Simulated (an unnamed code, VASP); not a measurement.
**One calculation of GaN, two programs**

INCAR

```
ALGO = Fast ; DIPOL = 0.5 0.5 0.500
EDIFF = 1E-7 ; ENCUT = 520
GGA = PE ; IDIPOL = 3
ISIF = 2 ; ISMEAR = 0
IVDW = 12 ; LASPH = T
LCHARG = F ; LDIPOL = T
LREAL = F ; LWAVE = F
NBANDS = 16 ; NELM = 80
PREC = Accurate ; SIGMA = 0.1
```

File KPOINTS:

```
k-points
0
Gamma
  6 6 1
```

POSCAR

```
GaN
1.0
    3.2753186105      0.0000000000      0.0000000000
   -1.6376593052      2.8365091221      0.0000000000
    0.0000000000      0.0000000000     28.0000000000
Ga N
1 1
Direct
    0.3333333333      0.6666666667      0.5068928571
    0.6666666667      0.3333333333      0.4931071429
```

Input for the unnamed code:

```yaml
crystal:
  lattice:
    - [3.2753186105, 0.0, 0.0]
    - [-1.6376593052, 2.8365091221, 0.0]
    - [0.0, 0.0, 28.0]
  atoms:
    - { symbol: Ga, position: [0.3333333333, 0.6666666667, 0.5068928571] }
    - { symbol: "N", position: [0.6666666667, 0.3333333333, 0.4931071429] }
  periodic: [true, true, false]
basis:
  ecutwfc: 420
kpoints:
  mp_grid: { grid: [6, 6, 1] }
hamiltonian:
  xc: pbe
  dispersion: d3bj
scf:
  occupations: { method: gaussian, width: 0.1 }
output:
  forces: true
  stress: true
  eigenvalues: true
```

The cell was built by a generator and needn't be a form met in nature.

Alike in both runs: task single point; functional PBE; dispersion D3(BJ); k mesh 6 × 6 × 1; occupations gaussian, width 0.1 eV; no spin polarisation.

|  | VASP | unnamed code |
| --- | --- | --- |
| version | VASP 6.6.1 | unnamed code |
| potentials or method | VASP PAW PBE potentials, release 64 (Ga_d, N) | scalar-relativistic, plane waves, PAW |
| plane-wave cutoff (eV) | 520 | 420 |
| valence electrons in the cell | 18 | 18 |

|  | VASP | unnamed code | unnamed code less VASP |
| --- | --- | --- | --- |
| gap on the k mesh at the Fermi level (eV) | 1.77 | 1.77 | +0.004 |
| least direct gap on the mesh (eV) | 1.90 | 1.90 | -0.002 |
| rms of the force components (eV/Å) | 0.912 | 0.911 | -0.0013 |

Atom by atom the forces differ by 0.001 eV/Å (rms over components). With one functional, cell and mesh, what is left measures potentials, basis and numerics.

As with any semilocal functional, this PBE gap is likely too small.
